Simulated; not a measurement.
**YbSe (rocksalt): zero-pressure volume and bulk modulus with revPBE + D4**

One table from this session's results is given with a row withheld; the runs are named, their logs left out.

Method: DFT revPBE + D4, scalar-relativistic, plane waves, PAW.

### Starting point

It takes space group Fm-3m (No. 225, cubic). Conventional cell: a = 5.867 Å, b = 5.867 Å, c = 5.867 Å, α = 90.00°, β = 90.00°, γ = 90.00°. Around Yb (site symmetry m-3m) lie 6 Se at 2.93 Å. Se (site symmetry m-3m) is surrounded by 6 Yb at 2.93 Å.

As a file:

```
CELL_PARAMETERS angstrom
0.00000 2.93350 2.93350
2.93350 0.00000 2.93350
2.93350 2.93350 0.00000
ATOMIC_POSITIONS crystal
Yb 0.50000 0.50000 0.50000
Se 0.00000 0.00000 0.00000
```

At PBE, an earlier run found -0.31 GPa for this cell of 25.244 Å³/atom (8×8×8 mesh), no gap.

The first run:

Contents of input.yaml:

```yaml
crystal:
  lattice:
    - [0.0, 2.933499761, 2.933499761]
    - [2.933499761, 0.0, 2.933499761]
    - [2.933499761, 2.933499761, 0.0]
  atoms:
    - { symbol: Yb, position: [0.5, 0.5, 0.5] }
    - { symbol: Se, position: [0.0, 0.0, 0.0] }
basis:
  ecutwfc: 420
  ecutrho_ratio: 4
kpoints:
  mp_grid: { grid: [8, 8, 8] }
hamiltonian:
  xc: revpbe
  dispersion: d4
scf:
  occupations: { method: gaussian, width: 0.05 }
output:
  forces: true
  stress: true
  eigenvalues: true
```

Started as:

```
$ dft run input.yaml --threads 4 --pin off --max-ram 6144MiB --backend cpu --events-out ev --progress --plain --runs-dir out
```

Steps of the session up to this table: At the given cell; Stepping to 24.879 Å³/atom; Stepping to 24.140 Å³/atom; Volume × 0.98 of the new zero; Volume × 1.02 of the new zero; Volume × 0.96 of the new zero; Volume × 1.04 of the new zero.

One of the session's tables, all rows but one given; the rest of the session is left out.

It belongs to the step «Energy and pressure against volume». 

| volume (Å³/atom) | energy (meV/atom) | pressure (GPa) |
| --- | --- | --- |
| 23.174 | 7.05 | 2.42 |
| 23.657 | 1.71 | 1.15 |
| 24.140 | 0.00 | 0.01 |
| 24.623 | ? | ? |
| 25.105 | 6.01 | -1.92 |

**Question.** Estimate the row for volume (Å³/atom) = 24.623.

Worked estimate for «energy (meV/atom)». A straight line through the neighbours (24.140, 0.00) and (25.105, 6.01) gives 0.00 + (6.01 − 0.00) × (24.623 − 24.140) / (25.105 − 24.140) = 3.01; a parabola fitted to 3 rows on both sides gives 1.44.

**Answer.** energy (meV/atom): 1.55; pressure (GPa): -1.01. In «energy (meV/atom)» the line misses by +1.46 and the parabola by -0.11.

Cost: 8 of the runs behind this (inputs of 2 atoms) took 0.92 to 1.1 s of wall time each (median 0.96 s), on 4 threads of Arm Neoverse V1. Of these: PBE single point, 0.92 s. The hosts were shared, and the program was a development build.
